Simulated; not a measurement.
## Mg3SnO4 (P4/nmm) at 2 levels of theory

One geometry, relaxed with PBE; plane waves with PAW potentials, scalar-relativistic. No spin polarisation. Gaps are the least over mesh and band path; pressure is positive in compression.

```
CELL_PARAMETERS angstrom
3.10449 0.00000 0.00000
0.00000 3.10449 0.00000
0.00000 0.00000 19.26609
ATOMIC_POSITIONS crystal
Mg 0.50000 0.00000 0.16261
Mg 0.50000 0.00000 0.73037
Mg 0.50000 0.00000 0.94596
Mg 0.00000 0.50000 0.83739
Mg 0.00000 0.50000 0.26963
Mg 0.00000 0.50000 0.05404
Sn 0.50000 0.00000 0.40950
Sn 0.00000 0.50000 0.59050
O 0.50000 0.00000 0.05417
O 0.50000 0.00000 0.27222
O 0.50000 0.00000 0.62632
O 0.50000 0.00000 0.83790
O 0.00000 0.50000 0.94583
O 0.00000 0.50000 0.37368
O 0.00000 0.50000 0.16210
O 0.00000 0.50000 0.72778
```

```tsv
level	cutoff (eV)	k mesh	gap (eV)	pressure (GPa)
PBE	420	10×10×2	1.15	0.0
```

Task: What comes out on the same cell with r2SCAN?

Result:
| level | cutoff (eV) | k mesh | gap (eV) | pressure (GPa) |
| --- | --- | --- | --- | --- |
| r2SCAN | 500 | 10×10×2 | 1.52 | -4.8 |

The cell holds layers, chains or molecules and no dispersion correction was added, so their binding is poorly described.

It was reached by relaxing an invented guess, and it needn't be the stable form of this composition.

Wall times with 16 atoms in the input, where recorded: PBE cell relaxation (2 runs), 36 s to 2.5 min each; PBE single point, 1.8 min; r2SCAN single point, 2.7 min. They ran on one thread of Intel Xeon Gold 6455B (Sapphire Rapids). The times give a sense of scale, and aren't a controlled comparison. The hosts were shared, so the times are rough. The program was a development build.
